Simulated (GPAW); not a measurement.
# CuO (Pm-3m) in GPAW: single point with PBE

Aim: the single point of CuO with PBE.

Program: GPAW 26.7.0. These are calculated values, not measurements. Logs are shortened: lines on timing, memory, paths and dates and some standing lists are left out, and cuts for length are marked. The log counts tension as positive stress, the text compression.

**1. The structure**

The structure is cubic, space group Pm-3m (No. 221). Conventional cell: a = 2.553 Å, b = 2.553 Å, c = 2.553 Å, α = 90.00°, β = 90.00°, γ = 90.00°. Cu (site symmetry m-3m) has 8 O at 2.21 Å as nearest neighbours. Around O (site symmetry m-3m) lie 8 Cu at 2.21 Å.

Measurements of this composition are mostly on another form, of space group No. 15.

**2. Single point, PBE**

The input, run.py:

```python
from ase.io import read
from gpaw import PW
from gpaw.dft import DFT

atoms = read('POSCAR')

dft = DFT(atoms,
          mode=PW(800),
          xc='PBE',
          kpts={'size': (10, 10, 10), 'gamma': True},
          occupations={'name': 'fermi-dirac', 'width': 0.05},
          nbands=19,
          convergence={'density': 1e-05, 'energy': 1e-05},
          maxiter=150,
          txt='gpaw.txt')
print(f'Energy: {dft.calculate_energy():.6f} eV')
print('Forces (eV/A):')
print(dft.calculate_forces().round(4))
print('Stress (eV/A^3):', dft.calculate_stress().round(6))
dft.write_gpw_file('gs.gpw')
```

The input, POSCAR:

```
CuO
1.0
    2.5525506100      0.0000000000      0.0000000000
    0.0000000000      2.5525506100      0.0000000000
    0.0000000000      0.0000000000      2.5525506100
Cu O
1 1
Direct
    0.0000000000      0.0000000000      0.0000000000
    0.5000000000      0.5000000000      0.5000000000
```

Potentials or basis: GPAW PAW data sets (gpaw-data 1.2.1), pw.

The run is started by

```sh
$ OMP_NUM_THREADS=1 python run.py
```

gpaw.txt:

```text
Diagonalizing LCAO Hamiltonian
Converting LCAO to pw mode
   .-----.
  /|     |
 * |     |
 | .-O---.
 |/     /
 Cu----*

Atoms  # Å, Bohr magnetons
|   | symbol |        x |        y |        z |    initial magnetic moments |
|---|--------|----------|----------|----------|-----------------------------|
| 0 |     Cu | 0.000000 | 0.000000 | 0.000000 | ( 0.0000,  0.0000,  0.0000) |
| 1 |      O | 1.276275 | 1.276275 | 1.276275 | ( 0.0000,  0.0000,  0.0000) |

Unit cell  # Å
| periodic |        x |        y |        z |  lengths |    angles |
|----------|----------|----------|----------|----------|-----------|
|      yes | 2.552551 | 0.000000 | 0.000000 | 2.552551 | 90.000000 |
|      yes | 0.000000 | 2.552551 | 0.000000 | 2.552551 | 90.000000 |
|      yes | 0.000000 | 0.000000 | 2.552551 | 2.552551 | 90.000000 |

Number of symmetries: 48
Symmetry operations  # r_c * U_cc + t_c -> r_c
|    | kind |            matrix            |
|----|------|------------------------------|
|  0 |  E   |  1, 0, 0,  0, 1, 0,  0, 0, 1 |
|  1 |  σ   |  1, 0, 0,  0, 1, 0,  0, 0,-1 |
|  2 |  σ   |  1, 0, 0,  0, 0, 1,  0, 1, 0 |
|  3 |  C4  |  1, 0, 0,  0, 0, 1,  0,-1, 0 |
|  4 |  C4  |  1, 0, 0,  0, 0,-1,  0, 1, 0 |
|  5 |  σ   |  1, 0, 0,  0, 0,-1,  0,-1, 0 |
|  6 |  σ   |  1, 0, 0,  0,-1, 0,  0, 0, 1 |
|  7 |  C2  |  1, 0, 0,  0,-1, 0,  0, 0,-1 |
|  8 |  σ   |  0, 1, 0,  1, 0, 0,  0, 0, 1 |
|  9 |  C2  |  0, 1, 0,  1, 0, 0,  0, 0,-1 |
| 10 |  C3  |  0, 1, 0,  0, 0, 1,  1, 0, 0 |
| 11 |  S6  |  0, 1, 0,  0, 0, 1, -1, 0, 0 |
| 12 |  S6  |  0, 1, 0,  0, 0,-1,  1, 0, 0 |
| 13 |  C3  |  0, 1, 0,  0, 0,-1, -1, 0, 0 |
| 14 |  C4  |  0, 1, 0, -1, 0, 0,  0, 0, 1 |
| 15 |  S4  |  0, 1, 0, -1, 0, 0,  0, 0,-1 |
| 16 |  C3  |  0, 0, 1,  1, 0, 0,  0, 1, 0 |
| 17 |  S6  |  0, 0, 1,  1, 0, 0,  0,-1, 0 |
| 18 |  σ   |  0, 0, 1,  0, 1, 0,  1, 0, 0 |
| 19 |  C4  |  0, 0, 1,  0, 1, 0, -1, 0, 0 |
| 20 |  C2  |  0, 0, 1,  0,-1, 0,  1, 0, 0 |
| 21 |  S4  |  0, 0, 1,  0,-1, 0, -1, 0, 0 |
| 22 |  S6  |  0, 0, 1, -1, 0, 0,  0, 1, 0 |
| 23 |  C3  |  0, 0, 1, -1, 0, 0,  0,-1, 0 |
| 24 |  S6  |  0, 0,-1,  1, 0, 0,  0, 1, 0 |
| 25 |  C3  |  0, 0,-1,  1, 0, 0,  0,-1, 0 |
| 26 |  C4  |  0, 0,-1,  0, 1, 0,  1, 0, 0 |
| 27 |  σ   |  0, 0,-1,  0, 1, 0, -1, 0, 0 |
| 28 |  S4  |  0, 0,-1,  0,-1, 0,  1, 0, 0 |
| 29 |  C2  |  0, 0,-1,  0,-1, 0, -1, 0, 0 |
| 30 |  C3  |  0, 0,-1, -1, 0, 0,  0, 1, 0 |
| 31 |  S6  |  0, 0,-1, -1, 0, 0,  0,-1, 0 |
| 32 |  C4  |  0,-1, 0,  1, 0, 0,  0, 0, 1 |
| 33 |  S4  |  0,-1, 0,  1, 0, 0,  0, 0,-1 |
| 34 |  S6  |  0,-1, 0,  0, 0, 1,  1, 0, 0 |
| 35 |  C3  |  0,-1, 0,  0, 0, 1, -1, 0, 0 |
| 36 |  C3  |  0,-1, 0,  0, 0,-1,  1, 0, 0 |
| 37 |  S6  |  0,-1, 0,  0, 0,-1, -1, 0, 0 |
| 38 |  σ   |  0,-1, 0, -1, 0, 0,  0, 0, 1 |
| 39 |  C2  |  0,-1, 0, -1, 0, 0,  0, 0,-1 |
| 40 |  σ   | -1, 0, 0,  0, 1, 0,  0, 0, 1 |
| 41 |  C2  | -1, 0, 0,  0, 1, 0,  0, 0,-1 |
| 42 |  C2  | -1, 0, 0,  0, 0, 1,  0, 1, 0 |
| 43 |  S4  | -1, 0, 0,  0, 0, 1,  0,-1, 0 |
| 44 |  S4  | -1, 0, 0,  0, 0,-1,  0, 1, 0 |
| 45 |  C2  | -1, 0, 0,  0, 0,-1,  0,-1, 0 |
| 46 |  C2  | -1, 0, 0,  0,-1, 0,  0, 0, 1 |
| 47 |  i   | -1, 0, 0,  0,-1, 0,  0, 0,-1 |

BZ-sampling:
  Number of BZ points: 1000
  Number of IBZ points: 56

  Monkhorst-Pack size: [10, 10, 10]
  Monkhorst-Pack shift: [0.05, 0.05, 0.05]

K-points  # in reciprocal-cell coordinates
|     |                                coordinates |     weight |
|-----|--------------------------------------------|------------|
|   0 | (  0.00000000,   0.00000000,   0.00000000) | 0.00100000 |
|   1 | (  0.10000000,   0.00000000,   0.00000000) | 0.00600000 |
|   2 | (  0.10000000,   0.10000000,   0.00000000) | 0.01200000 |
|   3 | (  0.10000000,   0.10000000,   0.10000000) | 0.00800000 |
|   4 | (  0.20000000,   0.00000000,   0.00000000) | 0.00600000 |
|   5 | (  0.20000000,   0.10000000,   0.00000000) | 0.02400000 |
|   6 | (  0.20000000,   0.10000000,   0.10000000) | 0.02400000 |
|   7 | (  0.20000000,   0.20000000,   0.00000000) | 0.01200000 |
|   8 | (  0.20000000,   0.20000000,   0.10000000) | 0.02400000 |
|   9 | (  0.20000000,   0.20000000,   0.20000000) | 0.00800000 |
| ... |                                            |            |
|  55 | (  0.50000000,   0.50000000,   0.50000000) | 0.00100000 |

Plane wave coefficients: 876
Cutoff: 800.0 eV

Spin-components: 1 (collinear spins)
Bands:           19
Projectors:      11
Spin-degeneracy: 2
Datatype:        complex128

Parallelization:
  kpt:    1
  domain: 1
  band:   1

Density:
  Valence electrons: 17.0
  Components: 1
  Grid points: [18 18 18]
  Charge: 0.0  # |e|

Potential:
  Grid points: [18 18 18]

species:
  Cu:
    name:    Copper
    Z:       29.0
    valence: 11
    core:    18
    charge:  0.0  # [|e|]
    compensation charges:
      type: gauss
      rc: 0.33  # [Å]
      lmax: 2
    cutoffs:
      filter: 2.06  # [Å]
      core: 2.43  # [Å]
    projectors
    | kind |    occ | energy [eV] | rcut [Å] |
    |------|--------|-------------|----------|
    |   4s |  1.000 |      -4.609 |    1.164 |
    |   4p |  0.000 |      -0.698 |    1.164 |
    |   3d | 10.000 |      -5.039 |    1.058 |
    |    s |        |      22.603 |    1.164 |
    |    p |        |      26.513 |    1.164 |
    |    d |        |      22.172 |    1.058 |

    Using partial waves for Cu as LCAO basis

  O:
    name:    Oxygen
    Z:       8.0
    valence: 6
    core:    2
    charge:  0.0  # [|e|]
    compensation charges:
      type: gauss
      rc: 0.21  # [Å]
      lmax: 2
    cutoffs:
      filter: 1.17  # [Å]
      core: 0.83  # [Å]
    projectors
    | kind |    occ | energy [eV] | rcut [Å] |
    |------|--------|-------------|----------|
    |   2s |  2.000 |     -23.961 |    0.688 |
    |   2p |  4.000 |      -9.029 |    0.598 |
    |    s |        |       3.251 |    0.688 |
    |    p |        |      18.182 |    0.598 |
    |    d |        |       0.000 |    0.619 |

    Using partial waves for O as LCAO basis

Reference energy: -47062.304142  # eV

eigensolver:
  PPCG
  Converge bands: occupied
  niter=2

density mixing:
  MSR1-Mixer
  Pratt-step length: 0.05
  Maximum mixing coefficient: 0.75
  Old densities: 10
  SVD Regularization: 0.005
  Good broyden scale: 1.0
  Trust region scale: 1.0
  Backstep threshold: 4.0
  History deletion threshold: 6.0
  Fourier metric: weight=20.0, sigma=0.015

occupation numbers:
  Fermi-Dirac:
    width: 0.0500  # eV

poisson solver:
  ecut: 6400.0  # eV

xc functional:
  name: PBE with 2 nearest neighbor stencil

convergence criteria:
[... 6 lines left out ...]
|iter     | |      energy | eigst |  dens |
|---------|-|-------------|-------|-------|
|iter:   1| |  -11.617353 | -0.10 |       |
|iter:   2| |  -10.317347 | -2.32 | -0.89 |
|iter:   3| |   -8.699832 | -1.68 | -0.99 |
|iter:   4| |   -8.671638 | -3.69 | -1.63 |
|iter:   5| |   -8.650945 | -3.66 | -1.81 |
|iter:   6| |   -8.649553 | -4.55 | -2.43 |
|iter:   7| |   -8.649340 | -5.67 | -2.90 |
|iter:   8| |   -8.649351 | -6.68 | -3.54 |
|iter:   9| |   -8.649348c| -8.23c| -4.31 |
|iter:  10| |   -8.649348c| -8.21c| -4.94 |
|iter:  11| |   -8.649349c| -8.83c| -5.53c|
SCF steps: 11
Energy contributions relative to reference atoms: (reference = -47062.304142)

Energy contributions:
  Kinetic:           8.135865
  Coulomb:          -8.304208
  Zero:              0.284006
  External:          0.000000
  Xc:               -8.753804
  Entropy:          -0.022415
  Spinorbit:         0.000000
  ----------------------------
  Free energy:      -8.660556
  Extrapolated:     -8.649349

Forces  # eV/Ang
|        x |        y |       z |
|----------|----------|---------|
| -0.00000 | -0.00000 | 0.00000 |  # Cu   0
| -0.00000 | -0.00000 | 0.00000 |  # O    1

Stress tensor  # eV/Ang^3
|         x |         y |         z |
|-----------|-----------|-----------|
| -0.139309 |  0.000000 |  0.000000 |
|  0.000000 | -0.139309 |  0.000000 |
|  0.000000 |  0.000000 | -0.139309 |

Writing to gs.gpw (mode='')

  __  _  _
 | _ |_)|_||  |
 |__||  | ||/\| - 26.7.0

Input parameters:
  mode=PW(ecut=800.0),
  convergence={'density': 1e-05, 'energy': 1e-05},
  kpts=MonkhorstPack(size=(10, 10, 10), gamma=True),
  maxiter=150,
  nbands=19,
  occupations=Occupations(name='fermi-dirac', width=0.05),
  xc=XC(name='PBE')
# Writing to gs.gpw (mode='')
```

It took 22 s on 1 thread of Arm Neoverse V1, shared host; peak memory 0.15 GiB.

What came out:

- Free energy: -8.6606 eV
- Pressure: 22.3 GPa
- Band gap on the k mesh: none (metal or under the smearing width)

Caveat: with this Cu data set, volumes or pressures lay over 1.5 % or 2 GPa off other programs in two to four cells of ten; so large a pressure means that the cell lies far from this level's equilibrium, or that cutoff or potentials fall short; an odd number of electrons without spin polarisation forces a metal; a magnetic or distorted state may lie lower; the run has no spin polarisation; semilocal functionals often make such compounds metallic where correlation or magnetic order opens a gap, which also shifts bond lengths. With open d or f shells a metallic result of PBE can be an artefact of self-interaction; +U or a hybrid may open a gap.

**3. For comparison**

An earlier run on the cell as given: functional PBE; potentials or basis GPAW PAW data sets (gpaw-data 1.2.1); cutoff 800 eV; basis pw; k mesh 10 × 10 × 10; occupations fermi-dirac, width 0.05 eV; no spin polarisation.

* Pressure: 22.3 GPa
* Band gap on the k mesh: none (metal or under the smearing width)
